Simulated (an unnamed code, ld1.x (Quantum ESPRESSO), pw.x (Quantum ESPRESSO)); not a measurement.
From atom to crystal: TM potential for C (Z = 6)

C, norm-conserving Troullier–Martins (Kleinman–Bylander form), made with ld1.x (Quantum ESPRESSO) 7.5 (LDA (PW92), scalar-relativistic). Core [He], reference 2s2 2p2. Waves: 2p (bound): rc 1.70 bohr; 3d channel at 0.5 Ry: rc 1.50 bohr; 2s (bound): rc 1.35 bohr. Local part: the s channel. Core correction: none.

Atomic tests: cutoffs needed: 35 Ry and 70 Ry (the cutoffs (Ry, on a coarse ladder) from which the occupation-weighted sum of valence levels, in a spherical-Bessel basis at the reference potential, stays within 10 and 1 mRy of its value at 400 Ry); ghost test: no extra level below or beside the all-electron valence levels (p, d, s, f tested) (spherical-Bessel basis up to 400 Ry, 20 bohr box); largest excitation error: +499 meV (all-electron minus pseudo) for 2s1 2p0, out of 7 test configurations.

Crystal test: bcc C in pw.x 7.5, no spin, 18³ k-points, Fermi–Dirac smearing 0.01 Ry, cutoffs 85/340 Ry. The reference is all-electron LAPW (unnamed code) with the same functional, mesh and smearing; V0 and B0 come from Birch–Murnaghan fits to the pressures at five volumes. Errors are pseudo minus all-electron; Δ is the rms difference of the E(V) curves that follow from these fits, minima aligned, over ±6 % about the mean V0. Mesh and smearing are coarse, so the numbers serve the comparison and aren't converged zero-temperature values; the lattice is a test structure that the element need not adopt.

All-electron: a0 = 2.329 Å (V0 = 6.32 Å³/atom), B0 = 221.9 GPa.

How far does the potential miss the all-electron equation of state?

mean pressure error (GPa): -0.76; a0 (Å): 2.327; a0 error (%): -0.10; B0 error (%): -0.7; Δ (meV/atom): 0.9.

| V (Å³/atom) | P all-electron (GPa) | P pseudo (GPa) |
| --- | --- | --- |
| 5.884 | 18.18 | 17.18 |
| 6.039 | 10.98 | 10.12 |
| 6.194 | 4.60 | 3.86 |
| 6.349 | -1.05 | -1.69 |
| 6.504 | -6.05 | -6.60 |

At the middle volume, how do free energy and pressure move when the wave cutoff is lowered (ecutrho kept at four times it)?

```csv
cutoff (Ry),shift of F (meV/atom),shift of P (GPa)
38,+79.7,-6.94
51,+37.0,-0.99
68,+10.2,-1.22
```

Input at the middle volume:

```
&control
  calculation='scf', prefix='x', pseudo_dir='./', outdir='./tmp', tstress=.true., disk_io='none'
/
&system
  ibrav=0, nat=1, ntyp=1, ecutwfc=85, ecutrho=340, nbnd=9,
  occupations='smearing', smearing='fd', degauss=0.01
/
&electrons
  conv_thr=1e-09, mixing_beta=0.4, electron_maxstep=70
/
ATOMIC_SPECIES
C 1.0 C.UPF
CELL_PARAMETERS angstrom
  -1.15692109 1.15692109 1.15692109
  1.15692109 -1.15692109 1.15692109
  1.15692109 1.15692109 -1.15692109
ATOMIC_POSITIONS crystal
C 0.0000 0.0000 0.0000
K_POINTS automatic
18 18 18 0 0 0
```

```bash
pw.x < C.scf.in > C.scf.out
```

Lines of the output:

```
Message from routine setup:
     using ibrav=0 with symmetry is DISCOURAGED, use correct ibrav instead
     lattice parameter (alat)  =       3.7867  a.u.
     unit-cell volume          =      41.7992 (a.u.)^3
     number of electrons       =         4.00
     number of Kohn-Sham states=            9
     kinetic-energy cutoff     =      85.0000  Ry
     charge density cutoff     =     340.0000  Ry
     scf convergence threshold =      1.0E-09
     Exchange-correlation= PW
     number of k points=   195  Fermi-Dirac smearing, width (Ry)=  0.0100
     iteration #  1     ecut=    85.00 Ry     beta= 0.40
     total energy              =     -11.10479931 Ry
     estimated scf accuracy    <       0.00059235 Ry
     iteration #  2     ecut=    85.00 Ry     beta= 0.40
     total energy              =     -11.10485523 Ry
     estimated scf accuracy    <       0.00021732 Ry
     iteration #  3     ecut=    85.00 Ry     beta= 0.40
     total energy              =     -11.10485633 Ry
     estimated scf accuracy    <       0.00000007 Ry
     iteration #  4     ecut=    85.00 Ry     beta= 0.40
     the Fermi energy is    12.7094 ev
!    total energy              =     -11.10485634 Ry
     estimated scf accuracy    <          2.4E-10 Ry
     smearing contrib. (-TS)   =      -0.00156198 Ry
     The total energy is F=E-TS. E is the sum of the following terms:
     one-electron contribution =       5.19929506 Ry
     hartree contribution      =       0.29664334 Ry
     xc contribution           =      -3.28251187 Ry
     ewald contribution        =     -13.31672090 Ry
     convergence has been achieved in   4 iterations
          total   stress  (Ry/bohr**3)                   (kbar)     P=       38.58
     Message from routine punch:
     Nothing written, as per user request (disk_io='none')
```

The run at the middle volume (195 k-points, 4 iterations) took about 6.3 s on one core of a shared host (Neoverse-V2, 96 threads, 742 GiB, load 60).
